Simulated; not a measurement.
**Cs$_{2}$PdI$_{6}$: settings compared**

The input file (plane waves):

```yaml
crystal:
  lattice:
    - [0.0, 5.712242, 5.712242]
    - [5.712242, 0.0, 5.712242]
    - [5.712242, 5.712242, 0.0]
  atoms:
    - { symbol: I, position: [0.7647, 0.2353, 0.2353] }
    - { symbol: I, position: [0.2353, 0.7647, 0.2353] }
    - { symbol: I, position: [0.2353, 0.7647, 0.7647] }
    - { symbol: I, position: [0.7647, 0.2353, 0.7647] }
    - { symbol: I, position: [0.2353, 0.2353, 0.7647] }
    - { symbol: I, position: [0.7647, 0.7647, 0.2353] }
    - { symbol: Cs, position: [0.25, 0.25, 0.25] }
    - { symbol: Cs, position: [0.75, 0.75, 0.75] }
    - { symbol: Pd, position: [0.0, 0.0, 0.0] }
  symmetry: { tolerance: 0.0003 }
kpoints:
  mp_grid: { grid: [3, 3, 3], shift: [0, 0, 0] }
magnetization:
  spin_polarized: false
scf:
  occupations: { method: gaussian, width: 0.1977 }
hamiltonian:
  pseudopotentials: { kind: paw }
  xc: pbe
basis:
  ecutwfc: 420
output:
  forces: true
  stress: true
  eigenvalues: true
  write_density: true
  write_potential: true
  elf: true
  volumetric_format: npy
```

Launch command:

```bash
dft run input.yaml --threads 1 --pin off --max-ram 2560MiB --backend cpu --events-out ev --progress --plain --runs-dir out
```

Origin of the cell: a known structure type with other elements, at an estimated volume, so it need not be a known compound.

Output of this run (shortened):

```
Pseudopotentials: kind: paw
Pseudopotential: I, paw, valence charge 17, recommended cutoff 420 eV (normal), I.paw
Pseudopotential: Cs, paw, valence charge 9, recommended cutoff 420 eV (normal), Cs.paw
Pseudopotential: Pd, paw, valence charge 18, recommended cutoff 420 eV (normal), Pd.paw
Functional definition: PBE
  exchange = pbe_x(kappa = kappa, mu = beta*pi^2/3)
  correlation = pbe_c(beta = beta)
Crystal: 9 atoms, lattice volume = 372.778 Å³
Basis set: ecut = 420 eV, 7391 PW (Γ), exchange–correlation on 108×108×108 points (8 copies of the dense FFT grid, shifted against one another)
Bands: 83, of which v1, the nominal top of the filled ones, is band 69 counted from 1 (68 counted from 0)
Symmetry: 48 space group operations
Space group: Fm-3m (ITA 225), of the structure as read, at distance tolerance 2.2e-3 Å
[… 7 lines left out …]
Initial density: superposition of atomic densities (neutral atoms: chi_scale 0, normalization atom), corrected by the library's trained network
Functional: x = pbe(κ = 0.804, μ = 0.219515), c = pbe(β = 0.066725)
SCF iter   1: F=—  HF=-63398.990888 eV  Δρ=2.40e-3  dr2=3.62e-2  defer=2
SCF iter   2: F=—  HF=-63398.991147 eV  Δρ=2.31e-3  dr2=3.18e-2  defer=2
SCF iter   3: F=—  HF=-63398.987295 eV  Δρ=6.33e-4  dr2=3.04e-3  defer=2
SCF iter   4: F=—  HF=-63398.987155 eV  Δρ=1.51e-4  dr2=2.43e-4  defer=2
SCF iter   5: F=—  HF=-63398.987205 eV  Δρ=7.45e-5  dr2=4.67e-5  defer=2
SCF iter   6: F=—  HF=-63398.987168 eV  Δρ=3.15e-5  dr2=9.25e-6  defer=2
SCF iter   7: F=—  HF=-63398.987170 eV  Δρ=1.25e-5  dr2=1.55e-6  defer=2
SCF iter   8: F=-63398.987170 eV  HF=-63398.987170 eV  Δρ=2.65e-6  dr2=4.60e-8
SCF 1 converged in 8 iterations: F = -63398.987170 eV  dr2 = 4.60e-8
SCF converged after 8 iterations
Free energy (F): -63398.987170 eV
Harris-Foulkes:  -63398.987170 eV  (|F-HF|=7.49e-9)
Internal energy: -63398.958952 eV  (E = F + TS)
E sigma→0 (E₀):  -63398.973061 eV
Entropy (-TS):   -0.028218 eV (-3.135 meV/atom)
Fermi energy:    5.414470 eV
--- Per-component energies (eV) ---
  E_band       = -2789.118395
  E_kinetic    = 1930.530349
  E_local      = -18420.170290  (includes V_loc(G=0)·N_el)
  E_nonlocal   = -268.833239
  E_hartree    = 9035.885115
  E_xc         = -1285.735149
  E_vxc        = -1236.056097  (∫ρ·V_xc dr)
  E_paw        = -42779.010932  (= ΣΔE_a)
  E_vpaw       = -2866.371390  (= ΣTr[D̂ρ^β])
  E_aug_tail   = 0.000199  (compensation charges beyond the density's cutoff)
  E_ewald      = -11611.625006
  E_smearing   = -0.028218  (= −TS)
  Σ components = -63398.987170   (vs F -63398.987170, Δ=0.00e0)
--- Forces (eV/Å), atoms counted from 1 ---
  atom   1  I      0.266794     0.000000    -0.000000
  atom   2  I      0.000000     0.266794    -0.000000
  atom   3  I     -0.266794     0.000000     0.000000
  atom   4  I      0.000000    -0.266794    -0.000000
  atom   5  I      0.000000     0.000000     0.266794
  atom   6  I      0.000000     0.000000    -0.266794
  atom   7  Cs     0.000000    -0.000000    -0.000000
  atom   8  Cs     0.000000    -0.000000    -0.000000
  atom   9  Pd     0.000000    -0.000000     0.000000
  max |Σ_I F_I| component: 1.12e-16 eV/Å
--- Stress (GPa, compression-positive) ---
        1.239703       0.000000      -0.000000
        0.000000       1.239703       0.000000
       -0.000000      -0.000000       1.239703
  P = ⅓ Tr σ = 1.2397 GPa (12.397 kbar)
```

The same input was run again with these changes:

1. `magnetization` { spin_polarized: false } → { spin_polarized: true } (starts: flip); typed moments: none
2. `basis.ecutrho_ratio` default → 4
3. `scf.n_extra_bands` default → 4
4. `kpoints.mp_grid.grid` [3, 3, 3] → [3, 2, 4]; `scf.max_iter` default → 100

```json
{"run": "base", "end": "converged", "SCF iterations": "8", "P (GPa)": "1.24", "max force component (eV/Å)": "0.267", "moment (μB)": "–", "ΔE(σ→0) (meV/atom)": "0"}
{"run": "1", "end": "converged", "SCF iterations": "14", "P (GPa)": "1.24", "max force component (eV/Å)": "0.267", "moment (μB)": "0.00", "ΔE(σ→0) (meV/atom)": "0.00"}
{"run": "2", "end": "converged", "SCF iterations": "8", "P (GPa)": "1.24", "max force component (eV/Å)": "0.267", "moment (μB)": "–", "ΔE(σ→0) (meV/atom)": "0.00"}
{"run": "3", "end": "converged", "SCF iterations": "8", "P (GPa)": "1.24", "max force component (eV/Å)": "0.267", "moment (μB)": "–", "ΔE(σ→0) (meV/atom)": "0.00"}
{"run": "4", "end": "converged", "SCF iterations": "8", "P (GPa)": "1.24", "max force component (eV/Å)": "0.304", "moment (μB)": "–", "ΔE(σ→0) (meV/atom)": "-0.46"}
```

Energies are compared only where functional, datasets, charge and starting cell are the same.

Caveats of the base run: no spin-orbit coupling, though heavy elements are present; the k mesh is coarse if the cell is a metal; wide smearing.

Run 1: spin is on but no moment was typed.
Run 4: the k mesh keeps only part of the crystal's symmetry.

The base run ran for 12 s on 1 thread of Arm Neoverse V1 (shared host), peak memory 0.63 GiB, from the program's own first density.
